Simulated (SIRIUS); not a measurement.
A run of SIRIUS 7.10.0 is set up as follows.

Contents of sirius.json:

```json
{
  "control": {
    "processing_unit": "cpu",
    "verbosity": 2,
    "num_bands_to_print": 15,
    "print_forces": true,
    "print_stress": true
  },
  "parameters": {
    "electronic_structure_method": "pseudopotential",
    "xc_functionals": ["XC_GGA_X_PBE", "XC_GGA_C_PBE"],
    "gk_cutoff": 7.3,
    "pw_cutoff": 14.6,
    "ngridk": [10, 10, 10],
    "shiftk": [0, 0, 0],
    "smearing": "fermi_dirac",
    "smearing_width": 0.0018374661,
    "num_bands": 15,
    "num_mag_dims": 0,
    "num_dft_iter": 100,
    "energy_tol": 1e-08,
    "density_tol": 1e-06
  },
  "iterative_solver": {
    "type": "davidson",
    "min_tolerance": 1e-09,
    "tolerance_scale": [0.1, 0.25]
  },
  "mixer": {
    "type": "anderson",
    "beta": 0.7,
    "max_history": 8
  },
  "settings": {
    "tol_ne": 1e-10,
    "pseudo_grid_cutoff": 6.5
  },
  "unit_cell": {
    "lattice_vectors": [
      [-3.378168906687, 3.378168906687, 9.724965274333],
      [3.378168906687, -3.378168906687, 9.724965274333],
      [3.378168906687, 3.378168906687, -9.724965274333]
    ],
    "atom_coordinate_units": "lattice",
    "atom_types": ["Si", "S"],
    "atom_files": {
      "S": "S.json",
      "Si": "Si.json"
    },
    "atoms": {
      "Si": [
        [0.0, 0.0, 0.0]
      ],
      "S": [
        [0.60217, 0.60217, 0.0],
        [0.39783, 0.39783, 0.0]
      ]
    }
  }
}
```

Potentials or basis: PseudoDojo 0.4.1 PBE standard (scalar relativistic).

Command:

```console
$ upf_to_json S.upf
$ upf_to_json Si.upf
$ OMP_NUM_THREADS=1 sirius.scf --input=sirius.json --output=out.json --task=0
```

**Question.** Predict the largest force.

**Answer.** 0.003 eV/Å.

**Question.** Predict the band gap on the k mesh.

**Answer.** 0.01 eV.

**Question.** What does it give for the pressure?

**Answer.** 0.0 GPa.

Forces on the atoms (eV/Å):
```
Si   0.000  0.000  0.000
S    0.000  0.000  0.003
S    0.000  0.000 -0.003
```

A k mesh can miss the band edges. A hybrid or GW would open this gap; PBE tends to underestimate it.

The PBE single point behind this (3 atoms in its input) took 2.9 min on one thread of Arm Neoverse V1. The host was shared with other jobs, which can slow a run.
